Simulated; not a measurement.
**LaH under compression: one row to predict**

It was reached by relaxing an invented guess, and it needn't be the stable form of this composition.

Level of theory: DFT PBE, scalar-relativistic, plane waves, PAW. The final run on the 2-atom cell used 420 eV, a Γ-centred 14×14×14 mesh, 0.10 eV smearing and no spin polarisation.

```cif
data_structure
_symmetry_space_group_name_H-M 'P 1'
_symmetry_Int_Tables_number 1
_cell_length_a 3.7227
_cell_length_b 3.7227
_cell_length_c 3.7227
_cell_angle_alpha 60.000
_cell_angle_beta 60.000
_cell_angle_gamma 60.000
_cell_volume 36.48
loop_
_atom_site_label
_atom_site_type_symbol
_atom_site_fract_x
_atom_site_fract_y
_atom_site_fract_z
_atom_site_occupancy
La1 La 0.00000 0.00000 0.00000 1
H1 H 0.50000 0.50000 0.50000 1
```

The cell was set to several volumes, with shape and atoms relaxed at each where symmetry leaves them free. Pressure is positive in compression, and energies count from the lowest row. No row has a gap on its mesh.

| row | V (Å³/atom) | P (GPa) | ΔE (meV/atom) |
| --- | --- | --- | --- |
| 1 | 16.051 | 8.07 | 50.1 |
| 2 | 16.599 | 5.63 | 26.9 |
| 3 | 17.146 | ? | ? |
| 4 | 17.693 | 1.63 | 2.7 |
| 5 | 18.240 | 0.00 | 0.0 |
| 6 | 18.788 | -1.44 | 2.5 |
| 7 | 19.335 | -2.69 | 9.6 |
| 8 | 20.064 | -4.13 | 25.3 |

Problem. Find B = −V·ΔP/ΔV from rows 4 and 6 and from rows 1 and 2, and from the two its slope B′ and its value B0 at zero pressure.

Solution. Rows 4 and 6 give −(17.693 + 18.788)/2 × (-1.44 − (1.63))/(18.788 − 17.693) = 51.1 GPa at a mean pressure of 0.09 GPa. Rows 1 and 2 give −(16.051 + 16.599)/2 × (5.63 − (8.07))/(16.599 − 16.051) = 72.7 GPa at a mean pressure of 6.85 GPa. So B′ = (72.7 − 51.1)/(6.85 − (0.09)) = 3.20 and B0 = 51.1 − 3.20 × (0.09) = 50.8 GPa. A third-order Birch–Murnaghan fit to all the energies gives B0 = 51.0 GPa and B′ = 3.3.

Problem. Estimate the pressure and energy of row 3.

Solution. From row 5, V0 = 18.240 × (1 + (0.00)/50.8) = 18.240 Å³/atom. Murnaghan's form P = (B0/B′)·[(V0/V)^B′ − 1] gives (50.8/3.20) × [(18.240/17.146)^3.20 − 1] = 3.47 GPa; the computed pressure is 3.50 GPa, so the estimate is off by -0.03 GPa. The work of compression from row 4, with the mean of the two pressures, gives ΔE = 2.7 + (3.47 + 1.63)/2 × (17.693 − 17.146)/160.2 × 1000 = 11.4 meV/atom (1 eV/Å³ = 160.2 GPa); the computed value is 11.4 meV/atom.

All volumes keep the k mesh of the relaxed cell. A later test with randomly moved atoms came back to the same energy, though modes that don't fit the test's cell weren't probed.

Wall times with 2 atoms in the input, where recorded: PBE single point (7 runs), 1.9 to 2.7 s each; PBE cell relaxation (2 runs), 7.3 to 13 s each. They ran on one thread of Arm Neoverse V1. Launch command: `dft run input.yaml --threads 1 --pin off --max-ram 2560MiB --backend cpu --events-out ev --progress --plain --runs-dir out`. The times give a sense of scale, and aren't a controlled comparison. The hosts were shared with other jobs. The program was a development build.
